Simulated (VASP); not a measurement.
Wanted: the native input for a VASP 6.6.1 run.

```
Task                   : single point
Functional             : PBE
Dispersion             : D3(BJ)
Potentials or basis    : VASP PAW PBE potentials, release 64 (O, H)
Cutoff                 : 520 eV
k mesh                 : 1 × 1 × 1
Occupations            : gaussian, width 0.01 eV
Spin                   : no spin polarisation
Further INCAR settings : ALGO = Fast; EDIFF = 1e-06; ISYM = 0
```

The structure of O2H2 lies in POSCAR:

```
HO                                      
1.0
   12.9224456750      0.0000000000      0.0000000000
    0.0000000000     13.4224456750      0.0000000000
    0.0000000000      0.0000000000     13.9224456750
  O               H             
     2     2
Selective dynamics
Direct
     0.5001445393000026    0.5246140216000015    0.5468873717999969   F   F   F
     0.4997889838677629    0.4795039398155161    0.4499038627695345   T   T   T
     0.4987949522625432    0.4631008201905668    0.5844988928710007   T   T   T
     0.5011787431569396    0.5410030538224904    0.4122972014831529   T   T   T
```

The input as run:

INCAR

```
  PREC = Accurate
  ENCUT = 520
  EDIFF = 1E-6
  ISMEAR = 0
  SIGMA = 0.01
  LREAL = F
  LASPH = T
  NELM = 60
  ALGO = Fast
  ISIF = 2
  LWAVE = F
  LCHARG = F
  GGA = PE
  IVDW = 12
  ISYM = 0
```

KPOINTS

```
regular mesh
0
Gamma
  1 1 1
```

Potentials or basis: VASP PAW PBE potentials, release 64 (O, H).

Launch:

```bash
$ cat potpaw_PBE.64/O/POTCAR potpaw_PBE.64/H/POTCAR > POTCAR
$ mpirun -np 4 vasp_gam > vasp.out
```

It gave:

```
Largest force                   : 0.089 eV/Å
Gap between the frontier levels : 4.02 eV
Dispersion energy per atom      : -0.006 eV
```

Run time: 30 s on 4 MPI ranks on Intel(R) Xeon(R) 6975P-C (Granite Rapids) (shared host), peak memory 0.61 GiB a rank.
